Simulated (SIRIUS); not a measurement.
**RuN: equation of state with PBE**

The system is RuN.

```
Ru N
1.0
     0.00000    2.25483    2.25483
     2.25483    0.00000    2.25483
     2.25483    2.25483    0.00000
Ru N
1 1
Direct
  0.50000 0.50000 0.50000
  0.00000 0.00000 0.00000
```

The cell comes from a database or a generator and needn't be the stable form of this composition.

- Program: SIRIUS 7.10.0
- Task: equation of state
- Functional: PBE
- Potentials or basis: PseudoDojo 0.4.1 PBE standard (scalar relativistic)
- Cutoff: 1152 eV
- Density cutoff: 4606 eV
- k mesh: 10 × 10 × 10
- Occupations: fermi-dirac, width 0.05 eV
- Spin: no spin polarisation
- Libxc names: ["XC_GGA_X_PBE", "XC_GGA_C_PBE"]
- Radial cutoff for the potentials' integrals: 6.5 bohr

* Equilibrium volume: 9.99 Å³/atom (rough: see the caveat)
* Bulk modulus: 306 GPa (rough)

Energy against volume, from the lowest point:
```
volume (Å³/atom)  energy (meV/atom)
          10.776               0.00
          11.006              30.47
          11.235              66.42
          11.464             107.13
          11.693             151.98
          11.923             200.41
          12.152             251.92
```

All runs of the series together: 5.2 min on 1 thread of Arm Neoverse V1, with other jobs on the host.

Caveat: the minimum lies near or beyond the end of the volumes run.
